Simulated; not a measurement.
Crystal: NbW.

```
CELL_PARAMETERS angstrom
0.00000 2.67934 2.67934
2.67934 0.00000 2.67934
2.67934 2.67934 0.00000
ATOMIC_POSITIONS crystal
Nb 0.00000 0.00000 0.00000
W 0.50000 0.50000 0.50000
```

The cell was built by a generator and needn't be a form met in nature.

* Program: an electronic-structure code
* Task: relaxation of cell and atoms
* Functional: PBE0
* Potentials or basis: built-in PAW
* Cutoff: 420 eV (not typed: the program's choice for these potentials)
* k mesh: 5 × 5 × 5
* Occupations: fermi-dirac, width 0.05 eV
* Spin: no spin polarisation

At the start: volume 19.23 Å³/atom.

Problem. Where does the relaxation end?

Solution. It ends after 4 steps and the volume is 18.70 Å³/atom (-2.8 %); space group Fm-3m (No. 225, to 0.05 Å).

The path:
| step | energy change (eV) | largest force (eV/Å) | volume (Å³) |
| --- | --- | --- | --- |
| 1 | 0.0000 | 0.0000 | 38.47 |
| 2 | -0.0175 | 0.0000 | 37.48 |
| 3 | -0.0176 | 0.0000 | 37.40 |
| 4 | -0.0172 | 0.0000 | 37.40 |

Final structure:
```yaml
crystal:
  lattice:
    - [0.00000, 2.65421, 2.65421]
    - [2.65421, 0.00000, 2.65421]
    - [2.65421, 2.65421, 0.00000]
  atoms:
    - { symbol: Nb, position: [0.00000, 0.00000, 0.00000] }
    - { symbol: W, position: [0.50000, 0.50000, 0.50000] }
```

Caveat: the k mesh is coarse (spacing up to 0.41 Å⁻¹), so the values aren't converged, least of all with exact exchange; the plane-wave basis is chosen anew once the cell has moved, so the energies of steps on either side of that aren't comparable; the PAW data sets come from PBE, with cores solved anew for the run's functional, which leaves a small shift of forces and pressure.

The PBE0 cell relaxation behind this (2 atoms in its input) took 53 s of wall time on 2 threads of Arm Neoverse V1, with a peak memory of 0.89 GiB. The command was `dft run input.yaml --threads 2 --pin off --max-ram 5632MiB --backend cpu --events-out ev --progress --plain --runs-dir out`. The host was shared, so the time is rough. The program was a development build.
